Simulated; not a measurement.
# Field gradients at the nuclei of GeS

```yaml
crystal:
  lattice:
    - [4.61543, 0.00000, 0.00000]
    - [-2.30771, 3.99708, 0.00000]
    - [0.00000, 0.00000, 5.58147]
  atoms:
    - { symbol: Ge, position: [0.33333, 0.66667, 0.96699] }
    - { symbol: Ge, position: [0.66667, 0.33333, 0.46699] }
    - { symbol: S, position: [0.33333, 0.66667, 0.40901] }
    - { symbol: S, position: [0.66667, 0.33333, 0.90901] }
```

Atoms are numbered in the order listed.

The structure comes from a relaxation in the same program, started in the wurtzite type, and has space group P6_3mc. Whether it is a known phase or the ground state wasn't checked.

Levels of theory: DFT, PBE, all-electron PAW with datasets made for the crystal, scalar-relativistic; DFT, PBE, PAW with the program's default frozen-core files, scalar-relativistic.

For the crystal-made all-electron datasets (AE datasets): a Γ-centred 10×10×6 k mesh, Fermi–Dirac smearing of 0.03 eV, cutoff 200 eV (chosen by the program for this cell), no spin polarisation. PAW takes a cutoff of 420 eV at this cell. The runs share mesh, smearing and spin set-up.

Vzz is the principal value of largest size of the traceless field-gradient tensor, in 10²¹ V/m², and η = (Vxx − Vyy)/Vzz with |Vzz| ≥ |Vyy| ≥ |Vxx|.

```json
{"site": "Ge1", "site symmetry": "3m.", "Vzz (η), AE datasets": "-5.47 (η = 0.00)", "Vzz (η), PAW": "-5.42 (η = 0.00)"}
{"site": "S3", "site symmetry": "3m.", "Vzz (η), AE datasets": "1.19 (η = 0.00)", "Vzz (η), PAW": "1.19 (η = 0.00)"}
```

The Cartesian tensor at Ge1 from AE datasets, in 10²¹ V/m²:

```
 2.73  0.00  0.00
 0.00  2.73  0.00
 0.00  0.00 -5.47
```

Task: Taking Q(S-33) = -0.0678 b, what quadrupole coupling constant follows at S3 from AE datasets?

Result: Cq = eQVzz/h = 24.180 MHz × -0.0678 × (1.19) = -1.95 MHz.

Cost: of two timed runs behind this (inputs of 4 atoms), the shorter took 48 s of wall time and the longer 57 s, on one thread (processor not recorded). The program was a development build.
